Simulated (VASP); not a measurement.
Crystal: AlCl.

```xyz
2
Lattice="0.0000 2.8486 2.8486 2.8486 0.0000 2.8486 2.8486 2.8486 0.0000" Properties=species:S:1:pos:R:3 pbc="T T T"
Al    2.8486    2.8486    2.8486
Cl    0.0000    0.0000    0.0000
```

The cell was built by a generator and needn't be a form met in nature.

| Property | Result |
| --- | --- |
| Program | VASP 6.6.1 |
| Task | relaxation of cell and atoms |
| Functional | vdW-DF-cx |
| Potentials or basis | VASP PAW PBE potentials, release 64 (Al, Cl) |
| Cutoff | 600 eV |
| k mesh | 8 × 8 × 8 |
| Occupations | fermi-dirac, width 0.05 eV |
| Spin | no spin polarisation |

At the start: pressure 4.4 GPa; volume 23.12 Å³/atom.

Task: How do energy, volume and symmetry change on relaxing?

Result: Over 4 steps the energy falls by 46.5 meV/atom and the volume is 26.99 Å³/atom (+16.7 %); space group Fm-3m (No. 225, to 0.05 Å).

The path:
| step | energy change (eV) | largest force (eV/Å) | pressure (GPa) | volume (Å³) |
| --- | --- | --- | --- | --- |
| 1 | 0.0000 | 0.0000 | 4.42 | 46.23 |
| 2 | -0.0777 | 0.0000 | 1.50 | 50.63 |
| 3 | -0.0925 | 0.0000 | 0.25 | 53.37 |
| 4 | -0.0930 | 0.0000 | -0.01 | 53.97 |

Final structure:
```
Al Cl
1.0
     0.00000    2.99948    2.99948
     2.99948    0.00000    2.99948
     2.99948    2.99948    0.00000
Al Cl
1 1
Direct
  0.50000 0.50000 0.50000
  0.00000 0.00000 0.00000
```

Caveat: the volume moved by over 15 % at a fixed basis, so the end points are rough; the PAW data sets were made with another functional, which shifts forces and pressure a little.

The vdW-DF-cx cell relaxation behind this (2 atoms in its input) took 90 s of wall time on one MPI rank of Intel Xeon 6975P-C (Granite Rapids). Command: `mpirun -np 1 vasp_std > vasp.out`. The host was shared, so the time is rough.
